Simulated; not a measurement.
# AlAs: the band gap up the ladder of functionals

One table from this session's results is given with a row withheld; the runs are named, their logs left out.

The runs shown are made with an electronic-structure code. PAW datasets, plane waves. Spin-unpolarised throughout; all numbers are computed.

### The cell

The cell was relaxed beforehand with r2SCAN.

The symmetry is F-43m (No. 216, cubic); conventional cell a = 5.678 Å, 22.88 Å³ an atom. Near Al stand 4 As at 2.46 Å; near As stand 4 Al at 2.46 Å.

The structure in full:

```cif
data_structure
_symmetry_space_group_name_H-M 'P 1'
_symmetry_Int_Tables_number 1
_cell_length_a 4.0148
_cell_length_b 4.0148
_cell_length_c 4.0148
_cell_angle_alpha 60.000
_cell_angle_beta 60.000
_cell_angle_gamma 60.000
_cell_volume 45.76
loop_
_atom_site_label
_atom_site_type_symbol
_atom_site_fract_x
_atom_site_fract_y
_atom_site_fract_z
_atom_site_occupancy
Al1 Al 0.00000 0.00000 0.00000 1
As1 As 0.25000 0.25000 0.25000 1
```

Set-up of the first run:

input.yaml

```yaml
crystal:
  lattice:
    - [0.0, 2.8389246378, 2.8389246378]
    - [2.8389246378, 0.0, 2.8389246378]
    - [2.8389246378, 2.8389246378, 0.0]
  atoms:
    - { symbol: Al, position: [0.0, 0.0, 0.0] }
    - { symbol: As, position: [0.25, 0.25, 0.25] }
kpoints:
  mp_grid: { grid: [8, 8, 8] }
  band_path:
    path:
      - [[0.0, 0.0, 0.0], [-0.5, -0.5, 0.0], [-0.375, -0.375, 0.25]]
      - [[-0.375, 0.0, 0.375], [0.0, 0.0, 0.0], [0.0, 0.0, 0.5], [-0.5, -0.25, 0.25], [-0.5, -0.5, 0.0]]
    npoints: 10
hamiltonian:
  xc: pbe
scf:
  occupations: { method: fermi_dirac, width: 0.02 }
  n_extra_bands: 4
output:
  forces: true
  stress: true
  eigenvalues: true
```

Steps of the session up to this table: PBE band path; Single point with r2SCAN; Single point with HSE06; Single point with PBE+SOC; G0W0 on PBE; Single point with PBE0.

One of the session's tables, all rows but one given; the rest of the session is left out.

```
                     level  gap (eV)
                       PBE         ?
                    r2SCAN      1.81
                     HSE06      2.09
                   PBE+SOC      1.36
G0W0@PBE (136 empty bands)      2.06
                      PBE0      2.75
```

Q: Estimate the row for PBE from the others.

The run gave: gap (eV): 1.46. In the column «gap (eV)» it lies between PBE+SOC (1.36) and r2SCAN (1.81).

Meshes: PBE 8×8×8, r2SCAN 8×8×8, HSE06 6×6×6, PBE+SOC 8×8×8, PBE0 6×6×6

Limits of these values: G0W0 here is at a finite number of bands, screening cutoff and k mesh, not at the basis limit. Warnings in the runs' records: stress scf threshold loose, stress exchange threshold loose.

Time and hardware: 6 timed runs behind this (inputs of 2 atoms) took 1.6 to 42 s of wall time each (median 8.7 s), on 2 threads (processor not recorded). Among them: PBE band structure, 1.6 s; r2SCAN single point, 2.4 s; PBE0 single point, 41 s; HSE06 single point, 42 s. Each time covers all that its run computed. The program was a development build.
